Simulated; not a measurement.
# Sr, dhcp: geometry optimisation

The calculation used DFT, r2SCAN, plane waves (500 eV) with PAW, scalar-relativistic. The PAW files were generated under PBE, with cores re-solved for the functional.

k-point mesh 9×9×3, Fermi-Dirac smearing 0.1 eV, no spin polarisation. Cell and atoms relax.

Starting structure:

```yaml
crystal:
  lattice:
    - [4.30253, 0.00000, 0.00000]
    - [-2.15126, 3.72610, 0.00000]
    - [0.00000, 0.00000, 14.05205]
  atoms:
    - { symbol: Sr, position: [0.00000, 0.00000, 0.00000] }
    - { symbol: Sr, position: [0.00000, 0.00000, 0.50000] }
    - { symbol: Sr, position: [0.33333, 0.66667, 0.25000] }
    - { symbol: Sr, position: [0.66667, 0.33333, 0.75000] }
```

What cell does the relaxation end in?

P6_3/mmc with a = 4.313 Å, c = 14.158 Å (c/a = 3.283); 57.01 Å³ per atom against 56.32 at the start (1.2 %).

How much energy does the relaxation gain?

0.4 meV per atom.

Path of the relaxation (the plane waves are chosen anew near the end, which can shift the energy a little):

```
step  E − E(final) (meV/atom)  V (Å³/atom)  P (GPa)  max force (eV/Å)
   0                     0.41       56.319     0.15             0.000
   1                     0.17       56.599     0.09             0.000
   2                     0.06       57.009     0.00             0.000
   3                     0.00       57.009     0.00             0.000
```

Run time: the r2SCAN relaxation behind this (4 atoms in its input) took 91 s of wall time on one thread of Intel Xeon Platinum 8259CL (Skylake/Cascade Lake). The command was `dft run input.yaml --threads 1 --pin off --max-ram 3584MiB --backend cpu --events-out ev --progress --plain --runs-dir out`. The host was shared, so the time is rough. The program was a development build.
